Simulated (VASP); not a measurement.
Write the native input for VASP 6.6.1 that does the following.

* Task: single point
* Functional: PBE
* Dispersion: D3(BJ)
* Potentials or basis: VASP PAW PBE potentials, release 64 (Rh_pv)
* Cutoff: 520 eV
* k mesh: 20 × 20 × 4
* Occupations: methfessel-paxton, width 0.1 eV
* Spin: no spin polarisation
* Dipole correction: no
* Further INCAR settings: ALGO = Fast; EDIFF = 1e-06

The structure of Rh (an interface model) lies in POSCAR:

```
Rh                                      
1.0
    2.7076391100      0.0000000000      0.0000000000
   -1.3538195600      2.3448842800      0.0000000000
    0.0000000000      0.0000000000     24.3302319639
  Rh            
    11
Direct
     1.0000000000000000    1.0000000000000000    0.0003429105155540
     0.3333330000000032    0.6666669999999968    0.0910382434614385
     0.6666669999999968    0.3333330000000032    0.1817166707943924
     0.0000000000000000    0.0000000000000000    0.2727148950984512
     0.3333330000000032    0.6666669999999968    0.3636186160812589
     0.6666669999999968    0.3333330000000032    0.4545455299999972
     1.0000000000000000    0.0000000000000000    0.5454724439187425
     0.3333330000000032    0.6666669999999968    0.6363761649015500
     0.6666669999999968    0.3333330000000032    0.7273743892056090
     0.0000000000000000    0.0000000000000000    0.8180528165385630
     0.3333330000000032    0.6666669999999968    0.9087481494844476
```

The cell was built by a generator and needn't be a form met in nature.

These files were run (other wordings do the same):

INCAR

```
  PREC = Accurate
  ENCUT = 520
  EDIFF = 1E-6
  ISMEAR = 1
  SIGMA = 0.1
  LREAL = False
  LASPH = True
  NELM = 80
  ALGO = Fast
  ISIF = 2
  LWAVE = False
  LCHARG = False
  GGA = PE
  IVDW = 12
  KPAR = 4
```

KPOINTS

```
Automatic mesh
0
Gamma
  20 20 4
```

Potentials or basis: VASP PAW PBE potentials, release 64 (Rh_pv).

Launch:

```sh
$ cat potpaw_PBE.64/Rh_pv/POTCAR > POTCAR
$ mpirun -np 4 vasp_std > vasp.out
```

It gave:

| Property | Result |
| --- | --- |
| Pressure | -7.4 GPa |
| Largest force | 0.008 eV/Å |
| Band gap on the k mesh | none (metal or under the smearing width) |
| Dispersion energy per atom | -0.633 eV |

Wall time 14 min on 4 MPI ranks on Intel(R) Xeon(R) Platinum 8488C (Sapphire Rapids), on a shared host, peak memory 1.4 GiB a rank.
